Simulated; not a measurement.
LuScP2, ordered on the rocksalt lattice (P4/mmm) with 4 atoms a cell, relaxed with r2SCAN. It is tetragonal, P4/mmm (No. 123); conventional cell a = 3.835 Å, c = 5.422 Å, 19.93 Å³ an atom. Sc has 6 P at 2.71 Å; P has 2 Sc at 2.71 Å and 4 Lu at 2.71 Å; Lu has 6 P at 2.71 Å; P has 2 Lu at 2.71 Å and 4 Sc at 2.71 Å.

```yaml
crystal:
  lattice:
    - [3.83461, 0.00000, 0.00000]
    - [0.00000, 3.83461, 0.00000]
    - [0.00000, 0.00000, 5.42240]
  atoms:
    - { symbol: Sc, position: [0.00000, 0.00000, 0.00000] }
    - { symbol: P, position: [0.00000, 0.00000, 0.50000] }
    - { symbol: Lu, position: [0.50000, 0.50000, 0.50000] }
    - { symbol: P, position: [0.50000, 0.50000, 0.00000] }
```

The questions ask for values computed with an electronic-structure code on this geometry. The cell comes from a prototype generator: it can be a known phase or a hypothetical one. No magnetic order is allowed.

Problem. Is there a gap with PBE, and of what kind?

Solution. With PBE the bands overlap by 1.27 eV (counted from 1, band 23 peaks at Γ and band 24 bottoms out at M): no gap.

Problem. Estimate the gap with PBE+SOC on 6×6×6.

Solution. PBE+SOC gives no gap: the lowest nominally empty band dips 1.31 eV below the top of the last filled one (its bottom at M, the top at Γ), so the cell is a metal or semimetal at this level.

Problem. Estimate the gap with r2SCAN on 6×6×6.

Solution. r2SCAN gives no gap: the lowest nominally empty band dips 1.03 eV below the top of the last filled one (its bottom at M, the top at Γ), so the cell is a metal or semimetal at this level.

Problem. What do these levels agree on?

Solution. No level opens a gap, but no hybrid is among them, and semilocal functionals can close a real gap.

Only the levels marked +SOC include spin-orbit coupling.

Time and hardware: 5 timed runs behind this (inputs of 4 atoms) took 6.1 to 39 s of wall time each (median 16 s), on 2 threads of Arm Neoverse V1. Among them: PBE band structure, 6.1 s; r2SCAN single point, 12 s; r2SCAN relaxation, 16 s; PBE relaxation, 20 s. Launch command: `dft run input.yaml --threads 2 --pin off --max-ram 2211MiB --backend cpu --events-out ev --progress --plain --runs-dir out`. Each time covers all that its run computed. The hosts were shared, and the program was a development build.
